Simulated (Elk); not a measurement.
## An alchemical path at a fixed count of electrons

In a virtual crystal each site holds one averaged atom with a fractional nuclear charge, a model of a random alloy or of doping without local disorder.

The cell is held:

```
cell (Å)
  0.0000 3.1694 3.1694
  3.1694 0.0000 3.1694
  3.1694 3.1694 0.0000
atom  nuclear charge  fractional position
  1  50.00  0.0000 0.0000 0.0000
  2  50.00  0.2500 0.2500 0.2500
```

The cell is a prototype at a set volume, not relaxed; it needn't be the stable phase.

Level of theory: DFT with TB-mBJ, scalar-relativistic, in Elk 11.2.3 (with local patches); a Γ-centred 8×8×8 k mesh, Fermi–Dirac smearing of 0.027 eV, R·Kmax = 7.5, lmax = 8, sphere radii Sn 2.40 bohr, no spin polarisation. all-electron APW+lo with Dirac cores.

Spin–orbit coupling is left out of the bands (the Dirac cores keep it), which matters for the heavy atoms. Elk's basis wasn't converged run by run; on seven test crystals its gaps without spin–orbit coupling lay within 0.04 eV of a second all-electron code.

Atoms 1, 2 change charge, one up and one down. A fractional atom takes the basis of the next heavier element. N(EF) comes from the interpolated density of states, gaps from the mesh and a band path.

```
               charges  gap (eV)  N(EF), interpolated DOS (states/eV/atom)  sphere electrons − Z, atom 1  interstitial electrons
 47.00 (Ag), 53.00 (I)      2.85                                         0                             ?                   3.980
48.00 (Cd), 52.00 (Te)      2.11                                         0                        -1.774                       ?
            50.00 (Sn)      0.29                                         0                        -2.255                   4.510
```

**Question.** Give the missing entry: row "47.00 (Ag), 53.00 (I)", column "sphere electrons − Z, atom 1".

**Answer.** -1.449.

**Question.** Give the missing entry: row "48.00 (Cd), 52.00 (Te)", column "interstitial electrons".

**Answer.** 4.244.

**Question.** Where do the band edges lie along the series?

**Answer.** 47.00 (Ag), 53.00 (I): Γ → Γ, smallest direct gap on the path 2.85 eV; 48.00 (Cd), 52.00 (Te): Γ → Γ, smallest direct gap on the path 2.11 eV; 50.00 (Sn): Γ → Γ, smallest direct gap on the path 0.29 eV.

Run times: 3 timed runs behind this (inputs of 2 atoms) needed 78 s to 2.7 min of wall time each, on one thread of Arm Neoverse N1. Launch command: `OMP_NUM_THREADS=1 elk`. The hosts were shared with other jobs, which can slow a run.
